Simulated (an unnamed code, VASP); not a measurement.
**Two plane-wave programs on MgO2**

```
Mg O
1.0
    -1.97107    1.97107    2.31361
     1.97107   -1.97107    2.31361
     1.97107    1.97107   -2.31361
Mg O
2 4
Direct
  0.25000 0.25000 0.00000
  0.75000 0.75000 0.00000
  0.12448 0.62448 0.74896
  0.62448 0.87552 0.50000
  0.87552 0.37552 0.25104
  0.37552 0.12448 0.50000
```

The cell was built by a generator and needn't be a form met in nature.

Alike in both runs: functional PBE; k mesh 6 × 6 × 6; occupations gaussian, width 0.1 eV; no spin polarisation.

The unnamed code relaxed the structure, and its values are those at the end. VASP's run is a single point on that final structure, the one shown.

```csv
,VASP,unnamed code
version,VASP 6.6.1,unnamed code
potentials or method,"VASP PAW PBE potentials, release 64 (Mg, O)","scalar-relativistic, plane waves, norm-conserving pseudopotentials"
plane-wave cutoff (eV),520,1240
valence electrons in the cell,28,44
```

```csv
,VASP,unnamed code,unnamed code less VASP
gap on the k mesh at the Fermi level (eV),4.02,3.98,-0.046
least direct gap on the mesh (eV),5.00,4.94,-0.055
rms of the force components (eV/Å),0.100,0.001,-0.0985
```

The two sets of potentials don't hold the same shells in valence.

 A k mesh can miss the band edges.

Time and hardware:

- unnamed code: 114 s of wall time on 1 thread of an Intel Xeon at 2.5 GHz (Skylake/Cascade Lake), started by `dft run input.yaml --threads 1 --pin off --max-ram 3072MiB --backend cpu --events-out ev --progress --plain --runs-dir out`.

Each run was timed once on a shared host, so it is rough. The unnamed code's time covers its whole relaxation, of 7 steps. The unnamed code was a development build. These times show the scale of the cost.
